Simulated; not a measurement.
The calculation used DFT PBE, scalar-relativistic, plane waves, PAW. All cells share a 420 eV cutoff and Γ-centred k meshes spaced at most about 0.3 Å⁻¹ (2π included). No spin polarisation in the final relaxations.

Temperature and zero-point effects are left out.

Compare these two cells of Al₃BAs₄, each relaxed at this level.

1.

```xyz
8
Lattice="3.8819 0.0000 0.0000 -1.9409 3.3618 0.0000 0.0000 0.0000 12.9625" Properties=species:S:1:pos:R:3 pbc="T T T"
Al    0.0000    2.2412    0.1521
Al    0.0000    2.2412    6.3475
Al    1.9409    1.1206    9.7300
B     1.9409    1.1206    3.3183
As    0.0000    2.2412    2.6525
As    0.0000    2.2412    8.8134
As    1.9409    1.1206    5.4235
As    1.9409    1.1206   12.1980
```

2.

```xyz
8
Lattice="3.8612 0.0000 0.0000 0.0000 3.8612 0.0000 0.0000 0.0000 11.2552" Properties=species:S:1:pos:R:3 pbc="T T T"
Al    0.0000    0.0000    8.2726
Al    1.9306    1.9306    0.0000
Al    0.0000    0.0000    2.9826
B     1.9306    1.9306    5.6276
As    1.9306    0.0000    9.7625
As    0.0000    1.9306    1.4927
As    1.9306    0.0000    4.4944
As    0.0000    1.9306    6.7609
```

Question: Which would you expect to be lower, and how large is the difference?

Answer: Cell 2 is lower, by 24 meV/atom. Cell 1 has Al and B ordered on wurtzite sites, space group P3m1 (No. 156), 21.1 Å³/atom and a gap of 0.15 eV on its mesh; cell 2 has Al and B ordered on zinc blende sites, space group P-4m2 (No. 115), 21.0 Å³/atom and a gap of 0.89 eV. Counting As atoms around Al and B (those within 1.25 times the shortest such distance or 1.15 times the sum of covalent radii; a plus sign parts nearer from farther groups), cell 1 has Al 4, B 1+3 and cell 2 has Al 4, B 4. In cell 1, Al on its first site has 4 As at 2.42–2.50 Å; B is surrounded by 1 As at 2.11 Å and 3 As at 2.34 Å; As on its first site has 3 B at 2.34 Å and 1 Al at 2.50 Å; 5 more sites not described. In cell 2, around Al on a site of symmetry 2mm lie 4 As at 2.44–2.45 Å; B has 4 As at 2.24 Å; As on its first site has 4 Al at 2.44 Å; 2 more sites not described. Both come from invented guesses. A third cell relaxed alike, in P-43m, lies 16 meV/atom below the lower of the two.

Kohn–Sham gaps at this level usually fall short of measured ones. With atoms moved at random, P-4m2 came back. Other cells relaxed within their symmetry can be saddle points.

Time and hardware: 3 of the runs behind this (PBE cell relaxation; inputs of 8 atoms) took 59 s to 3.8 min of wall time each, on one thread of Arm Neoverse V2. Launch command: `dft run input.yaml --threads 1 --pin off --max-ram 2560MiB --backend cpu --events-out ev --progress --plain --runs-dir out`. The hosts were shared with other jobs. The program was a development build.
